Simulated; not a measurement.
Eigenvalues along a path: AlAs (zincblende type)

```
Al As
1.0
     0.00000    2.83884    2.83884
     2.83884    0.00000    2.83884
     2.83884    2.83884    0.00000
Al As
1 1
Direct
  0.00000 0.00000 0.00000
  0.25000 0.25000 0.25000
```

The cell comes from a relaxation on PAW files under the same functional, begun from a prototype that needn't be the stable phase.

Computed with an electronic-structure code; functional r²SCAN, scalar-relativistic. Settings: a Γ-centred 11×11×11 k mesh, Fermi–Dirac smearing of 0.08 eV, no spin polarisation. Methods: LAPW: all electrons, basis error target 1 meV/atom.

Path points, in fractions of the reciprocal vectors: Γ (0.000, 0.000, 0.000), X (-0.500, -0.500, 0.000), U (-0.375, -0.375, 0.250), K (-0.375, 0.000, 0.375), L (0.000, 0.000, 0.500), W (-0.500, -0.250, 0.250). The distance column jumps between branches of the path. Levels in eV from the valence-band top; bands 14 to 19, counted from the lowest band of the run. The gap is 1.81 eV, the pressure 0.04 GPa.

```
# k(1/Å) point b14 b15 b16 b17 b18 b19
0.000 Γ -12.27 0.00 0.00 0.00 2.63 4.70
0.158 - -12.20 -0.55 -0.19 -0.19 3.22 4.46
0.316 - -12.00 -1.59 -0.63 -0.63 3.91 4.21
0.474 - -11.67 -2.68 -1.13 -1.13 3.29 4.49
0.632 - -11.25 -3.70 -1.58 -1.58 2.71 3.87
0.790 - -10.79 -4.60 -1.93 -1.93 2.24 3.22
0.949 - -10.40 -5.26 -2.15 -2.15 1.92 2.82
1.107 X -10.24 -5.51 -2.23 -2.23 1.81 2.69
1.163 - -10.24 -5.50 -2.28 -2.22 1.86 2.74
1.218 - -10.24 -5.48 -2.43 -2.19 1.97 2.92
1.274 - -10.23 -5.45 -2.64 -2.15 2.11 3.23
1.330 - -10.23 -5.40 -2.88 -2.10 2.24 3.66
1.386 - -10.24 -5.35 -3.11 -2.03 2.37 4.19
1.442 - -10.25 -5.30 -3.31 -1.94 2.50 4.79
1.498 U -10.27 -5.24 -3.46 -1.84 2.64 5.43
2.176 K -10.27 -5.24 -3.46 -1.84 2.64 5.43
2.343 - -10.43 -5.07 -3.54 -1.48 3.12 7.05
2.511 - -10.75 -4.76 -3.11 -1.06 3.67 6.57
2.679 - -11.18 -4.14 -2.41 -0.65 4.11 5.78
2.846 - -11.61 -3.19 -1.60 -0.32 4.14 5.17
3.014 - -11.97 -2.01 -0.81 -0.12 3.81 4.81
3.182 - -12.20 -0.74 -0.22 -0.02 3.19 4.70
3.349 Γ -12.27 0.00 0.00 0.00 2.63 4.70
3.486 - -12.22 -0.57 -0.06 -0.06 3.02 4.79
3.623 - -12.07 -1.68 -0.21 -0.21 3.34 5.07
3.760 - -11.82 -2.84 -0.39 -0.39 3.22 5.30
3.897 - -11.52 -3.92 -0.58 -0.58 2.99 5.35
4.034 - -11.19 -4.82 -0.72 -0.72 2.79 5.26
4.171 - -10.92 -5.43 -0.81 -0.81 2.66 5.15
4.308 L -10.81 -5.66 -0.85 -0.85 2.62 5.11
4.420 - -10.78 -5.63 -1.13 -0.91 2.90 4.99
4.531 - -10.71 -5.54 -1.75 -1.09 3.46 4.76
4.643 - -10.60 -5.41 -2.41 -1.38 3.94 4.66
4.755 - -10.47 -5.26 -2.97 -1.77 4.22 4.83
4.867 - -10.34 -5.16 -3.29 -2.20 4.41 5.22
4.978 - -10.24 -5.14 -3.33 -2.61 4.61 5.71
5.090 W -10.21 -5.15 -3.23 -2.85 4.72 6.14
5.169 - -10.21 -5.17 -3.18 -2.83 4.39 5.52
5.248 - -10.21 -5.23 -3.05 -2.75 3.77 4.78
5.327 - -10.22 -5.31 -2.85 -2.64 3.16 4.12
5.406 - -10.23 -5.39 -2.63 -2.50 2.62 3.54
5.485 - -10.23 -5.45 -2.43 -2.37 2.19 3.09
5.565 - -10.24 -5.49 -2.28 -2.26 1.91 2.79
5.644 X -10.24 -5.51 -2.23 -2.23 1.81 2.69
```

The run behind this (2 atoms in its input) took 33 s on one thread of Arm Neoverse V1, with a peak memory of 0.35 GiB. Launch command: `dft run input.yaml --threads 1 --pin off --max-ram 2048MiB --backend cpu --events-out ev --progress --plain --runs-dir out`. The host was shared with other jobs. The program was a development build.
